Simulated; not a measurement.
Start of a relaxation of C2N3:

```cif
data_structure
_symmetry_space_group_name_H-M 'Cmmm'
_symmetry_Int_Tables_number 65
_cell_length_a 7.6000
_cell_length_b 10.6000
_cell_length_c 3.2000
_cell_angle_alpha 90.000
_cell_angle_beta 90.000
_cell_angle_gamma 90.000
_cell_volume 257.79
loop_
_atom_site_label
_atom_site_type_symbol
_atom_site_symmetry_multiplicity
_atom_site_Wyckoff_symbol
_atom_site_fract_x
_atom_site_fract_y
_atom_site_fract_z
_atom_site_occupancy
C1 C 4 i 0.50000 0.24340 0.00000 1
C2 C 4 i 0.50000 0.37920 0.00000 1
N1 N 4 i 0.50000 0.13400 0.00000 1
N2 N 8 p 0.84340 0.06230 0.00000 1
```

Level of theory: DFT PBE, scalar-relativistic, plane waves, PAW. Cutoff 420 eV, Gaussian smearing, Γ-centred meshes. Cell and atoms relax first on a coarse mesh, the cell is then made exact in the group found at 0.06 to 0.08 Å, and last on a converged mesh; the steps can't lower the symmetry of their start. No spin polarisation.

A guess keeps its type if space group and coordination stay and the shape of the cell changes little (axis ratios within about 15 %, angles within 6°); the volume may change.

Question: Will the relaxed cell still be of the starting type?

Answer: It doesn't keep its type. The symmetry stays Cmmm (No. 65). The volume per atom grows by 271.2 %, from 12.9 to 47.8 Å³. The shortest distance stays 1.16 Å (C–N). Counting neighbours within 15 % of an atom's shortest distance, the start has C 1/3, N 1/2 and the end C 1/3, N 1/2. In detail, at the end C on its first site has 1 N at 1.16 Å and 1 C at 1.43 Å; C on its second site has 2 N at 1.35 Å and 1 C at 1.43 Å; N on a site of symmetry m2m has 1 C at 1.16 Å; 1 more site not described.

```cif
data_structure
_symmetry_space_group_name_H-M 'Cmmm'
_symmetry_Int_Tables_number 65
_cell_length_a 10.1064
_cell_length_b 16.1157
_cell_length_c 5.8753
_cell_angle_alpha 90.000
_cell_angle_beta 90.000
_cell_angle_gamma 90.000
_cell_volume 956.93
loop_
_atom_site_label
_atom_site_type_symbol
_atom_site_symmetry_multiplicity
_atom_site_Wyckoff_symbol
_atom_site_fract_x
_atom_site_fract_y
_atom_site_fract_z
_atom_site_occupancy
C1 C 4 i 0.50000 0.33233 0.00000 1
C2 C 4 i 0.50000 0.42133 0.00000 1
N1 N 4 i 0.50000 0.26019 0.00000 1
N2 N 8 p 0.88040 0.04090 0.00000 1
```

The zero of energy is the elements' standard structures at the same level (N₂ as a molecule); no fitted shifts are applied.

Question: At what energy does it end?

Answer: +0.724 eV/atom. A positive value: parting into the elements would lower its energy.

The last run used a 4×4×6 mesh (in the run's order of axes) for its 10-atom cell and Gaussian smearing of 0.02 eV. No dispersion correction is applied, so the spacing and binding between layers, chains or molecules are poorly described. The reference form of C is held partly by dispersion forces, which this level lacks. Symmetry constrained the relaxation, so the result can be a saddle point. Another cell of the same search, in C2, lies 162 meV/atom lower, so this cell isn't the stable form at this level.

In counts of neighbours, a slash parts the counts of unlike sites.

Time and hardware: 4 of the runs behind this (PBE cell relaxation; inputs of 10 atoms) needed 94 s to 39 min of wall time each, on 1 to 4 threads of AMD EPYC (Zen 3). Launch command of the longest: `dft run input.yaml --threads 1 --pin off --max-ram 2560MiB --backend cpu --events-out ev --progress --plain --runs-dir out`. The hosts were shared, and the program was a development build.
